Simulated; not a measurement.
All numbers below come from DFT PBE, scalar-relativistic, plane waves, PAW. Settings: cutoff 420 eV, Γ-centred meshes spaced at most about 0.3 Å⁻¹, and about 0.25 Å⁻¹ or finer for metals (2π included), Gaussian smearing. Spin is collinear.

Temperature and zero-point effects are left out.

Compare these two cells of Ni2TeO2, each relaxed at this level.

A. (parallel moments up to 0.4 μB)

```xyz
5
Lattice="-1.8476 1.8476 6.1368 1.8476 -1.8476 6.1368 1.8476 1.8476 -6.1368" Properties=species:S:1:pos:R:3 pbc="T T T"
Ni    0.0000    0.0000    2.5437
Ni    0.0000    0.0000    9.7299
Te    0.0000    0.0000    0.0000
O     0.0000    1.8476    3.0684
O     1.8476    0.0000    3.0684
```

B. (parallel moments up to 0.6 μB, with smaller opposite ones on Ni)

```xyz
5
Lattice="3.0870 0.0000 0.0000 -1.5435 2.6734 0.0000 0.0000 0.0000 7.8715" Properties=species:S:1:pos:R:3 pbc="T T T"
Ni    0.0000    0.0000    0.8153
Te    0.0000    0.0000    5.0577
Ni    0.0000    1.7823    3.2378
O     0.0000    1.7823    0.0063
O     1.5435    0.8911    1.9817
```

Question: Which would you expect to be lower, and how large is the difference?

Answer: A is lower, by 121 meV/atom. A has space group I4/mmm (No. 139), 16.8 Å³/atom and no gap on its mesh; B has space group P3m1 (No. 156), 13.0 Å³/atom and no gap. Counting O or Te atoms around Ni (for each partner element, those within 1.25 times its shortest distance or 1.15 times the sum of covalent radii, where it is the nearest in units of that sum or under 1.3; a plus sign parts groups by distance over the sum of covalent radii; a slash parts the counts of unlike sites), A has Ni 5 and B has Ni 3+3/6. Both come from invented guesses. The lowest form computed isn't among them: it has space group Immm (No. 71), 13.8 Å³/atom and lies 50 meV/atom below the best shown.

Weakly bound directions are ill-defined at this level, which has no dispersion term (P3m1), and this can change margins and order among such cells. Spin–orbit coupling, which can matter for Te, is left out. No Hubbard U is applied to the 3d shell of Ni. Another magnetic order may lie lower. Cells relaxed within their symmetry can be saddle points. Some structure types and database cells were kept out of the candidates from the start, so a known form may be missing.
